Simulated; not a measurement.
Computed with an electronic-structure code, DFT PBE, scalar-relativistic, plane waves, PAW. Settings: cutoff 420 eV, Γ-centred meshes spaced at most about 0.3 Å⁻¹, and about 0.25 Å⁻¹ or finer for metals (2π included), Gaussian smearing. No spin polarisation.

These are static total energies at zero pressure.

Task: Order these relaxed structures of Si₄N by energy, lowest first, with the energy over the lowest of them.
A.

Space group P-1 (No. 2). a = 2.788 Å, b = 2.788 Å, c = 22.532 Å, α = 90.67°, β = 90.21°, γ = 119.99°
| atom | site | symmetry | x | y | z |
| --- | --- | --- | --- | --- | --- |
| Si | 2i | 1 | 0.5061 | 0.0089 | 0.5554 |
| Si | 2i | 1 | 0.5166 | 0.0233 | 0.6645 |
| Si | 2i | 1 | 0.5391 | 0.0556 | 0.8819 |
| Si | 2i | 1 | 0.5283 | 0.0404 | 0.7754 |
| N | 2i | 1 | 0.8752 | 0.7262 | 0.9091 |

B.

Space group Immm (No. 71). a = 3.983 Å, b = 5.674 Å, c = 7.262 Å, α = 90.00°, β = 90.00°, γ = 90.00°
| atom | site | symmetry | x | y | z |
| --- | --- | --- | --- | --- | --- |
| Si | 8l | m.. | 0.0000 | 0.7309 | 0.1628 |
| N | 2a | mmm | 0.0000 | 0.0000 | 0.0000 |

C.

Space group P31c (No. 159). a = 5.741 Å, b = 5.741 Å, c = 4.917 Å, α = 90.00°, β = 90.00°, γ = 120.00°
```csv
atom,site,symmetry,x,y,z
Si,6c,1,0.9467,0.7027,0.8732
Si,2b,3..,0.3333,0.6667,0.7966
N,2b,3..,0.3333,0.6667,0.4180
```

D.

Space group P-6m2 (No. 187). a = 3.821 Å, b = 3.821 Å, c = 7.502 Å, α = 90.00°, β = 90.00°, γ = 120.00°
```
atom  site  symmetry       x       y       z
  Si    2g       3m. 0.0000  0.0000  0.7807
  Si    2h       3m. 0.3333  0.6667  0.3443
   N    1a      -6m2  0.0000  0.0000  0.0000
```

Result: A (0 meV/atom), D (97 meV/atom), C (176 meV/atom), B (382 meV/atom). Counting Si atoms around N (those within 1.25 times the shortest such distance or 1.15 times the sum of covalent radii, 1.27 where that leaves under three): A has N 3; D has N 2; C has N 4; B has N 4. A holds Si–Si units of three or more atoms (shortest 2.40 Å); D holds Si–Si nets (shortest 2.34 Å); C holds Si–Si bonds in all directions (shortest 2.36 Å); B holds Si–Si nets (shortest 2.36 Å). Origin: A, invented, then shaken at random and relaxed again; B, C and D, invented.

No dispersion correction is applied, so the spacing and binding between layers, chains or molecules are poorly described (P-1), and this can change margins and order among such cells. Cells relaxed within their symmetry can be saddle points. Some candidate types were left out of the draw beforehand, so a known form may be missing.
